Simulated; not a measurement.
## A relaxed cell of SbHS$_{3}$ against its rivals

Atoms and cell were relaxed at zero pressure (-20.9 % in volume from the start). The relaxed cell:

```
Sb H S
1.0
     5.83575    0.00000    0.00000
    -2.91788    5.05391    0.00000
     0.00000    0.00000    5.31781
Sb H S
2 2 6
Cartesian
  0.0000 3.3693 3.9884
  2.9179 1.6846 1.3295
  0.0000 0.0000 0.0000
  0.0000 0.0000 2.6589
  0.0000 1.8152 1.3295
  4.2638 0.9076 3.9884
  1.3459 4.1463 1.3295
  2.9179 3.2387 3.9884
  -1.3459 4.1463 1.3295
  1.5720 0.9076 3.9884
```

Space group P6_3/mmc (No. 194); conventional cell a = 5.836 Å, b = 5.836 Å, c = 5.318 Å, α = 90.00°, β = 90.00°, γ = 120.00°.

All energies were calculated with an electronic-structure code (PBE; 420 eV; 6×6×6 Γ-centred mesh; fermi-dirac occupations of width 0.048 eV). Spin: none; no U, no spin-orbit coupling.

Where does it lie against the elements?

0.768 eV an atom at 0 K against the elements' lowest computed crystals and the free molecules of gases, with no empirical correction.

Is it stable against splitting into other phases?

Among the phases that we computed and relaxed alike, the lowest mixture with other formulas is 20 % S + 30 % H2S + 50 % Sb$_{2}$S$_{3}$ (shares of atoms). The cell lies 947 meV an atom above it, so it would gain by splitting into them.

The start was: a known structure type with other elements put in, at an estimated volume. An invented cell need not be a known compound.

Caveats: differences under 20 meV an atom lie within the error of meshes and cutoff; the relaxation keeps the start's symmetry, so a distorted cell may lie lower; a metal without spin among anions, where moments or a distortion may lower the energy; zero-point energy is left out, some tens of meV an atom in hydrides, and rivals outside our set may lie lower; no dispersion correction, which matters between weakly bound layers.

Time and hardware: the run behind this (10 atoms in its input) took 82 s on 2 threads of Arm Neoverse V2, with a peak memory of 0.59 GiB. Command: `dft run input.yaml --threads 2 --pin off --max-ram 2560MiB --backend cpu --events-out ev --progress --plain --runs-dir out`. The host was shared with other jobs. The program was a development build.
